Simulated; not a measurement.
Method: DFT PBE, scalar-relativistic, plane waves, PAW. Settings: cutoff 420 eV, Γ-centred meshes spaced at most about 0.3 Å⁻¹, and about 0.25 Å⁻¹ or finer for metals (2π included), Gaussian smearing. No spin polarisation.

Temperature and zero-point effects are left out.

**Question.** Order these relaxed structures of TaTi₄ by energy, lowest first, with the energy over the lowest of them.
A.

```xyz
5
Lattice="2.3095 1.3334 4.7021 -2.3095 1.3334 4.7021 0.0000 -2.6668 4.7021" Properties=species:S:1:pos:R:3 pbc="T T T"
Ti    0.0000    0.0000    5.6212
Ti    0.0000    0.0000    8.4850
Ti    0.0000    0.0000    2.8374
Ti    0.0000    0.0000   11.2688
Ta    0.0000    0.0000    0.0000
```

B.

```xyz
5
Lattice="-3.1884 3.1884 2.1577 3.1884 -3.1884 2.1577 3.1884 3.1884 -2.1577" Properties=species:S:1:pos:R:3 pbc="T T T"
Ti    4.4874    0.0000    0.0000
Ti    1.8895    0.0000    0.0000
Ti    0.0000    4.4874    0.0000
Ti    0.0000    1.8895    0.0000
Ta    0.0000    0.0000    2.1577
```

**Answer.** A (0 meV/atom), B (36 meV/atom). Forms: A R-3m; B I4/mmm. Counting all near atoms (those within 1.25 times the shortest distance at each site; a plus sign parts nearer from farther groups): A has Ta 8+6, Ti 8+6; B has Ta 8+8, Ti 9. Both come from invented guesses. The lowest form computed isn't among them: it has Ti and Ta ordered on hcp sites, space group P6_3/mmc (No. 194), 17.6 Å³/atom and lies 38 meV/atom below the best shown. Even the lowest of the cells shown lies +0.10 eV/atom against the elements.

These runs have no spin–orbit coupling, which can matter for Ta. Cells relaxed within their symmetry can be saddle points. Some types were kept out of the candidates beforehand, so the set may lack a known form.
